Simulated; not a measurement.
The cell is an ordered 8-atom cell of InGaN₂ on the wurtzite lattice (P3m1); cell and atoms were relaxed with r2SCAN. Around Ga lie 4 N at 1.94–2.03 Å; around In lie 4 N at 2.10–2.15 Å; around Ga lie 4 N at 1.92–2.03 Å; around In lie 4 N at 2.11–2.18 Å; around N lie 4 Ga at 1.94–2.03 Å; around N lie 4 In at 2.11–2.15 Å; around N lie 1 Ga at 1.92 Å and 3 In at 2.10 Å; around N lie 3 Ga at 2.03 Å and 1 In at 2.18 Å.

Space group P3m1 (No. 156). a = 3.359 Å, b = 3.359 Å, c = 11.012 Å, α = 90.00°, β = 90.00°, γ = 120.00°
```
atom  site  symmetry       x       y       z
  Ga    1b       3m.  0.3333  0.6667  0.0115
  In    1b       3m.  0.3333  0.6667  0.4899
  Ga    1c       3m.  0.6667  0.3333  0.2412
  In    1c       3m.  0.6667  0.3333  0.7602
   N    1b       3m.  0.3333  0.6667  0.1881
   N    1b       3m.  0.3333  0.6667  0.6850
   N    1c       3m.  0.6667  0.3333  0.4160
   N    1c       3m.  0.6667  0.3333  0.9581
```

The questions ask for values computed with an electronic-structure code on this geometry. All values are calculated for a non-magnetic cell, which may be hypothetical.

Given (12×12×2 mesh): With PBE the gap is 0.27 eV and direct, at Γ.

(1) What does PBE+SOC give for the gap (12×12×2 mesh)?

(2) How does the gap change from PBE to r2SCAN (12×12×2)?

(3) How does the gap change from PBE to HSE06 (6×6×2)?

(4) Estimate the gap with PBE0 on 6×6×2.

(5) What are ε∞ and the Born charges with r2SCAN?

Results:

(1) PBE+SOC gives a direct gap of 0.27 eV at Γ. The gap differs by 0.00 eV from PBE's.

(2) The r2SCAN gap is direct at Γ: 0.57 eV. The gap differs by +0.30 eV from PBE's.

(3) With HSE06 the gap is 1.30 eV and direct, at Γ. The gap differs by +1.03 eV from PBE's.

(4) With PBE0 the gap is 1.95 eV and direct, at Γ. The gap differs by +1.68 eV from PBE's.

(5) The electronic dielectric tensor ε∞ is 7.02 along x and y, 7.14 along z. Born charges, averaged over directions: Ga +2.74 to +2.89, In +2.75 to +2.87, N -2.86 to -2.78 e. The program notes that the ground state's band table doesn't vouch for all the bands that the response reads.

Only the levels marked +SOC include spin-orbit coupling.

The meshes of the hybrids are coarse, so their gaps aren't converged to the digits shown.

Run times: 8 timed runs behind this (inputs of 8 atoms) took 9.3 s to 5.5 min of wall time each (median 62 s), on 2 threads of AMD EPYC 7R13 (Zen 3), plus one NVIDIA H100 GPU for 4 of the runs. Among them: PBE band structure, 13 s on 2 threads; r2SCAN single point, 18 s on 2 threads; PBE relaxation, 61 s on 2 threads; HSE06 single point, 62 s on one NVIDIA H100 GPU, with 2 threads; PBE0 single point, 71 s on one NVIDIA H100 GPU, with 2 threads; r2SCAN relaxation, 72 s on 2 threads. Each time covers all that its run computed. The hosts were shared, and the program was a development build.
